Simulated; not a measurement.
The calculation used an electronic-structure code, DFT PBE, scalar-relativistic, plane waves, PAW, and for the lanthanide a 4f-in-core norm-conserving potential. All cells share a 660 eV cutoff and Γ-centred k meshes spaced at most about 0.3 Å⁻¹ (about 0.25 or finer for metals, 2π included). No spin polarisation.

Temperature and zero-point effects are left out.

Two forms of Pr3Br2 were relaxed alike.

A. Space group P-3m1 (No. 164), trigonal, a = 3.755 Å, c = 12.587 Å. Pr on a site of symmetry 3m has 3 Br at 3.34 Å and 9 Pr at 3.62–3.76 Å; Pr on a site of symmetry -3m has 6 Br at 3.16 Å and 6 Pr at 3.76 Å; around Br lie 6 Pr at 3.16–3.34 Å and 6 Br at 3.76 Å.

B. Space group P4/mmm (No. 123), tetragonal, a = 4.998 Å, c = 6.649 Å. Around Pr on a site of symmetry 4/mmm lie 8 Br at 3.87 Å and 8 Pr at 4.16 Å; Pr on a site of symmetry mmm is surrounded by 4 Br at 3.04 Å, 4 Pr at 3.53 Å and 4 Pr at 4.16 Å; around Br lie 4 Pr at 3.04 Å, 1 Br at 3.18 Å, 1 Br at 3.47 Å and 4 Pr at 3.87 Å.

Question: Which would you expect to be lower, and how large is the difference?

Answer: A is lower, by 0.39 eV/atom. A has space group P-3m1 (No. 164), 30.7 Å³/atom and no gap on its mesh; B has space group P4/mmm (No. 123), 33.2 Å³/atom and no gap. Counting Br atoms around Pr (those within 1.25 times the shortest such distance or 1.15 times the sum of covalent radii, 1.27 where that leaves under three; the shortest distance is added where it exceeds 1.18 times the sum of covalent radii; a slash parts the counts of unlike sites), A has Pr 3/6 and B has Pr 4/8 from 3.9 Å. The denser one is the lower, and pressure would at first widen the difference. Both come from invented guesses. Shaken at random and relaxed again, A came back.

In P-3m1, P4/mmm an odd number of valence electrons (the lanthanide is held trivalent, its 4f shell in the core) allows no gap without spin; another valence of the lanthanide, a larger cell or a magnetic state could open one. Cells without such a test can be saddle points.

The lanthanide is trivalent by construction, without f bands, f moments or other valences.
